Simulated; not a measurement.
# ThSi (rocksalt): response to moved atoms and strain

How does ThSi (rocksalt) push back when it is distorted? Each run changes the relaxed cell in one way. This structure was made by substitution into a known type, so it needn't be the compound's stable form.

Computed with an electronic-structure code (DFT PBEsol, scalar-relativistic, plane waves, PAW, unless a step's input says otherwise).

### 1 The starting structure

Symmetry: Fm-3m, No. 225, cubic system. Conventional cell: a = 5.967 Å, b = 5.967 Å, c = 5.967 Å, α = 90.00°, β = 90.00°, γ = 90.00°. Th (site symmetry m-3m) is surrounded by 6 Si at 2.98 Å. Around Si (site symmetry m-3m) lie 6 Th at 2.98 Å.

Coordinates:

```
CELL_PARAMETERS angstrom
0.00000 2.98361 2.98361
2.98361 0.00000 2.98361
2.98361 2.98361 0.00000
ATOMIC_POSITIONS crystal
Th 0.50000 0.50000 0.50000
Si 0.00000 0.00000 0.00000
```

This cell comes from an earlier session at PBEsol: 26.560 Å³/atom at 0.00 GPa, on a 10×10×10 mesh.

The changes: atom 2 (Si) moved 0.12 Å along x; strain e3 = +0.01, atoms carried along.

### 2 Atom 2 (Si) moved 0.12 Å along x

input.yaml

```yaml
crystal:
  lattice:
    - [0.0, 2.9836085314, 2.9836085314]
    - [2.9836085314, 0.0, 2.9836085314]
    - [2.9836085314, 2.9836085314, 0.0]
  atoms:
    - { symbol: Th, position: [0.5, 0.5, 0.5] }
    - { symbol: Si, position: [-0.0201098768, 0.0201098768, 0.0201098768] }
basis:
  ecutwfc: 420
  ecutrho_ratio: 4
kpoints:
  mp_grid: { grid: [10, 10, 10] }
hamiltonian:
  xc: pbesol
scf:
  occupations: { method: gaussian, width: 0.05 }
output:
  forces: true
  stress: true
  eigenvalues: true
  write_density: true
  write_potential: true
  elf: true
  volumetric_format: npy
```

Command:

```bash
dft run input.yaml --threads 4 --pin off --max-ram 4096MiB --backend cpu --events-out ev --progress --plain --runs-dir out
```

What it wrote:

```text
Warning: RAYON_NUM_THREADS=4 ignored (pool sized by the plan → 4); use --threads N
Engine: dft, aarch64-unknown-linux-gnu
Pseudopotentials: kind: paw
Pseudopotential: Th, paw, valence charge 12, recommended cutoff 420 eV (normal), Th.paw
Pseudopotential: Si, paw, valence charge 4, recommended cutoff 420 eV (normal), Si.paw
Functional definition: PBEsol
  exchange = pbesol_x
  correlation = pbesol_c
Crystal: 2 atoms, lattice volume = 53.120 Å³
Basis set: ecut = 420 eV, 1037 PW (Γ), exchange–correlation on 60×60×60 points (8 copies of the dense FFT grid, shifted against one another)
Bands: 12, of which v1, the nominal top of the filled ones, is band 8 counted from 1 (7 counted from 0)
Symmetry: 8 space group operations
Space group: I4mm (ITA 107), of the structure as read, at distance tolerance 3.8e-5 Å
k-points: 102 of 1000 (time reversal used)
Non-local potential: Th, projectors of the file, l = 0: 3, l = 1: 2, l = 2: 2, l = 3: 3
Non-local potential: Si, projectors of the file, l = 0: 2, l = 1: 2, l = 2: 2
PAW form: soft (Blöchl's): semilocal exchange-correlation on the pseudo side does not see the compensation charge
PAW frozen core: Th, regenerated for the run's functional, and the local potential with it (the file was generated under x = pbe(κ = 0.804, μ = 0.2195149727645171), c = pbe(β = 0.06672455060314922))
PAW frozen core: Si, regenerated for the run's functional, and the local potential with it (the file was generated under x = pbe(κ = 0.804, μ = 0.2195149727645171), c = pbe(β = 0.06672455060314922))
PAW one-centre angular grid: Th, 590 points (default); XC on 64 Gauss nodes
PAW one-centre angular grid: Si, 110 points (default); XC on 64 Gauss nodes
Initial density: superposition of atomic densities (neutral atoms: chi_scale 0, normalization atom), corrected by the library's trained network
Initial wavefunctions: pseudopotential atomic-orbital guess
Functional: x = pbesol(κ = 0.804, μ = 0.12345679012345678), c = pbesol(β = 0.046)
SCF iter   1: F=—  HF=-13678.767270 eV  |F-HF|=—  |Δ(HF+E_count)|=         —  Δρ=2.16e-3  dr2=3.33e-3  ethr=1.77e-3  ⟨swp⟩=5.0  Hψ=6491  notcnv=0
preconditioner: auto → Kerker (q_TF=auto, 2.234 Å⁻¹)  [metal: Δε(μ)=0.026 eV  Ē_g=10.700 eV  σ=0.050 eV  W_gap=0.28  n_scr=14 (ndim 8)  ℏωp=19.1 eV  f_vac=0.000  D(μ)=0.72/eV (n_scr^D=0)]
SCF iter   2: F=—  HF=-13678.766562 eV  |F-HF|=—  |Δ(HF+E_count)|=   7.09e-4  Δρ=1.28e-3  dr2=1.13e-3  ethr=2.08e-5  ⟨swp⟩=2.5  Hψ=2871  notcnv=0
SCF iter   3: F=—  HF=-13678.766337 eV  |F-HF|=—  |Δ(HF+E_count)|=   2.24e-4  Δρ=1.57e-4  dr2=1.74e-5  ethr=7.08e-6  ⟨swp⟩=2.0  Hψ=1631  notcnv=0
SCF iter   4: F=—  HF=-13678.766337 eV  |F-HF|=—  |Δ(HF+E_count)|=   6.48e-7  Δρ=4.49e-5  dr2=1.19e-6  ethr=1.09e-7  ⟨swp⟩=2.9  Hψ=2061  notcnv=0
iter 5 did not close the SCF: its close was put off for the readings that it lacked (scf_convergence_deferred on its scf_iter line)
SCF iter   5: F=-13678.766337 eV  HF=-13678.766337 eV  |F-HF|=1.55e-8  |Δ(HF+E_count)|=   8.01e-8  Δρ=1.10e-5  dr2=8.21e-8  ethr=7.41e-9  ⟨swp⟩=2.5  Hψ=2018  notcnv=0
SCF iter   6: F=-13678.766337 eV  HF=-13678.766337 eV  |F-HF|=6.37e-11  |Δ(HF+E_count)|=   1.92e-9  Δρ=2.34e-6  dr2=2.17e-9  ethr=5.13e-10  ⟨swp⟩=7.0  Hψ=7702  notcnv=0
SCF 1 converged in 6 iterations: F = -13678.766337 eV  dr2 = 2.17e-9
SCF converged after 6 iterations
Free energy (F): -13678.766337 eV
Harris-Foulkes:  -13678.766337 eV  (|F-HF|=6.37e-11)
Internal energy: -13678.765460 eV  (E = F + TS)
E sigma→0 (E₀):  -13678.765898 eV
Entropy (-TS):   -0.000877 eV (-0.438 meV/atom)
Fermi energy:    11.276177 eV
--- Per-component energies (eV) ---
  E_band       = -23.362063
  E_kinetic    = 263.734440
  E_local      = -409.184959  (includes V_loc(G=0)·N_el)
  E_nonlocal   = 184.417648
  E_hartree    = 105.562770
  E_xc         = -441.196713
  E_vxc        = -225.148704  (∫ρ·V_xc dr)
  E_paw        = -12371.330276  (= ΣΔE_a)
  E_vpaw       = -48.306341  (= ΣTr[D̂ρ^β])
  E_aug_tail   = 0.000006  (compensation charges beyond the density's cutoff)
  E_ewald      = -1010.937267
  E_core_change = 0.168889  (= ΣΔE_core)
  E_smearing   = -0.000877  (= −TS)
  E_closure    = -0.000000  (closes the sum)
  Σ components = -13678.766337   (vs F -13678.766337, Δ=0.00e0)
--- Forces (eV/Å), atoms counted from 1 ---
  atom   1  Th     0.67480876    -0.00000000     0.00000000
  atom   2  Si    -0.67480363     0.00000000     0.00000000
  max |Σ_I F_I| component: 5.13e-6 eV/Å
--- Stress (GPa, compression-positive) ---
        1.482923       0.000000       0.000000
        0.000000      -0.204610       0.000000
        0.000000       0.000000      -0.204610
  P = ⅓ Tr σ = 0.3579 GPa (3.579 kbar)
--- Band table (eV; the first three rows and the last of 102) ---
  k-point 0: bands = ["-28.0025", "-5.6452", "-5.6325", "-5.6325", "3.0501", "11.2985", "11.2985", "11.3435", "11.9989", "12.0759", "12.0759", "12.9541"]
  k-point 1: bands = ["-27.9997", "-5.7165", "-5.6471", "-5.6396", "3.2529", "10.7560", "10.9987", "11.0871", "12.0058", "12.1560", "12.1763", "13.2317"]
  k-point 2: bands = ["-27.9925", "-5.9123", "-5.6657", "-5.6579", "3.8059", "9.8300", "10.4442", "10.4895", "12.0064", "12.4734", "12.4811", "13.5895"]
  k-point 101: bands = ["-27.9642", "-6.1134", "-6.0015", "-5.9168", "4.6456", "9.5214", "10.0906", "10.3922", "12.3625", "13.0300", "13.7001", "13.7549"]
```

Run time: 4.5 s. Hardware: 4 threads of an Arm CPU, shared host; peak memory 0.49 GiB.

Read off: volume 26.560 Å³/atom, pressure 0.36 GPa, metallic.

Forces on the atoms, as numbers:

```tsv
atom	x (eV/Å)	y (eV/Å)	z (eV/Å)
Th1	0.675	0.000	0.000
Si2	-0.675	0.000	0.000
```

The maps below are laid out on this run's own conventional cell (a, b, c = 4.219, 4.219, 5.967 Å).

Density in a lattice plane of the grid's cell (edges 4.22 and 5.97 Å, at 0.000 of the third edge), which holds Th and Si.

Values in e/Å³, 12 rows by 8 columns:
```
0.35 0.39 0.24 0.12 0.08 0.12 0.24 0.39
0.31 0.25 0.15 0.09 0.07 0.09 0.15 0.25
0.25 0.18 0.10 0.07 0.06 0.07 0.10 0.18
0.93 0.58 0.17 0.08 0.07 0.08 0.17 0.58
1.28 1.51 0.49 0.12 0.09 0.12 0.49 1.50
0.52 1.38 0.75 0.14 0.10 0.14 0.75 1.38
1.27 1.51 0.49 0.11 0.08 0.11 0.49 1.51
0.95 0.60 0.18 0.08 0.07 0.08 0.18 0.60
0.33 0.25 0.13 0.08 0.06 0.08 0.13 0.25
0.42 0.36 0.20 0.10 0.07 0.10 0.20 0.36
0.20 0.38 0.29 0.13 0.09 0.13 0.29 0.38
0.06 0.31 0.32 0.15 0.10 0.15 0.32 0.31
```
Columns run along the first of these edges and rows up along the second, over one cell in 8 and 12 even steps from the bottom left corner. Atoms in the plane (fractional): Th at (0.00, 0.50), Si at (0.00, 0.02).

ELF in the same plane.

Values, 12 rows by 8 columns:
```
0.55 0.73 0.76 0.44 0.19 0.44 0.76 0.73
0.74 0.71 0.60 0.34 0.21 0.34 0.60 0.71
0.28 0.23 0.18 0.21 0.24 0.21 0.18 0.23
0.74 0.58 0.15 0.12 0.24 0.13 0.15 0.58
0.44 0.80 0.49 0.11 0.21 0.11 0.49 0.80
0.04 0.53 0.65 0.12 0.19 0.12 0.65 0.53
0.42 0.80 0.51 0.10 0.19 0.10 0.51 0.80
0.69 0.55 0.16 0.12 0.21 0.12 0.16 0.55
0.39 0.35 0.29 0.25 0.24 0.25 0.29 0.35
0.73 0.77 0.71 0.44 0.24 0.44 0.71 0.77
0.35 0.59 0.79 0.50 0.21 0.50 0.79 0.59
0.52 0.46 0.78 0.49 0.19 0.49 0.78 0.46
```
Columns run along the first of these edges and rows up along the second, over one cell in 8 and 12 even steps from the bottom left corner. Atoms in the plane (fractional): Th at (0.00, 0.50), Si at (0.00, 0.02).

Both are smooth fields of the valence electrons: close to the nuclei they are not physical.

The highest ELF values outside the cores: 0.81 beside Si, off the lines to its neighbours, 1.1 Å from Si; 0.79 in the shell around Si, 1.0 Å from Si.

### 3 Strain e3 = +0.01, atoms carried along

input.yaml

```yaml
crystal:
  lattice:
    - [0.0, 2.9836085314, 3.0134446167]
    - [2.9836085314, 0.0, 3.0134446167]
    - [2.9836085314, 2.9836085314, 0.0]
  atoms:
    - { symbol: Th, position: [0.5, 0.5, 0.5] }
    - { symbol: Si, position: [0.0, 0.0, 0.0] }
basis:
  ecutwfc: 420
  ecutrho_ratio: 4
kpoints:
  mp_grid: { grid: [10, 10, 10] }
hamiltonian:
  xc: pbesol
scf:
  occupations: { method: gaussian, width: 0.05 }
output:
  forces: true
  stress: true
  eigenvalues: true
```

Command:

```bash
dft run input.yaml --threads 4 --pin off --max-ram 4096MiB --backend cpu --events-out ev --progress --plain --runs-dir out
```

What it wrote, shortened:

```text
Warning: RAYON_NUM_THREADS=4 ignored (pool sized by the plan → 4); use --threads N
[...]
[... 4 set-up lines as earlier in the session ...]
[...]
Crystal: 2 atoms, lattice volume = 53.651 Å³
Basis set: ecut = 420 eV, 1055 PW (Γ), exchange–correlation on 60×60×60 points (8 copies of the dense FFT grid, shifted against one another)
Bands: 12, of which v1, the nominal top of the filled ones, is band 8 counted from 1 (7 counted from 0)
Symmetry: 16 space group operations
Space group: I4/mmm (ITA 139), of the structure as read, at distance tolerance 3.8e-5 Å
k-points: 102 of 1000
[...]
SCF iter   1: F=—  HF=-13678.803844 eV  |F-HF|=—  |Δ(HF+E_count)|=         —  Δρ=2.00e-3  dr2=3.13e-3  ethr=1.77e-3  ⟨swp⟩=4.9  Hψ=6469  notcnv=0
[...]
SCF iter   6: F=-13678.802939 eV  HF=-13678.802939 eV  |F-HF|=1.02e-10  |Δ(HF+E_count)|=   7.41e-9  Δρ=9.73e-7  dr2=2.38e-10  ethr=4.67e-11  ⟨swp⟩=2.2  Hψ=4384  notcnv=0
[...]
SCF converged after 6 iterations
Free energy (F): -13678.802939 eV
[...]
E sigma→0 (E₀):  -13678.802605 eV
Entropy (-TS):   -0.000669 eV (-0.335 meV/atom)
Fermi energy:    11.112163 eV
[...]
--- Forces (eV/Å), atoms counted from 1 ---
  atom   1  Th     0.00000000    -0.00000000    -0.00000000
  atom   2  Si     0.00000000     0.00000000    -0.00000000
[...]
--- Stress (GPa, compression-positive) ---
       -0.291788       0.000000      -0.000000
        0.000000      -0.291788      -0.000000
       -0.000000      -0.000000      -2.120910
  P = ⅓ Tr σ = -0.9015 GPa (-9.015 kbar)
--- Band table (eV; the first three rows and the last of 102) ---
  k-point 0: bands = ["-28.1777", "-5.8061", "-5.8061", "-5.8003", "2.9392", "11.2361", "11.2680", "11.2680", "11.8054", "11.9009", "11.9009", "12.8060"]
[...]
```

It took 2.2 s on 4 threads of an Arm CPU, shared host; peak memory 0.46 GiB.

This gives: volume 26.825 Å³/atom, pressure -0.90 GPa, metallic.

### 4 Results

| change | change of free energy (meV/atom) | largest force (eV/Å) | largest change of stress (GPa) |
| --- | --- | --- | --- |
| atom 2 (Si) moved 0.12 Å along x | 20.09 | 0.675 | 1.48 |
| strain e3 = +0.01, atoms carried along | 1.79 | 0.000 | 2.12 |

Moving atom 2 by 0.12 Å meets a restoring force of 0.675 eV/Å along the move, a force constant of about 5.6 eV/Å². The strain e3 = +0.01 changes that stress component by -2.12 GPa (compression positive), a ratio of 212 GPa; that is a secant over a finite strain with the atoms carried along, not the elastic constant. No change lowers the energy by more than 0.5 meV/atom; other distortions weren't tried. Spin–orbit coupling is left out, though the cell holds Th; in elements this heavy it can shift levels and gaps by tenths of an eV.
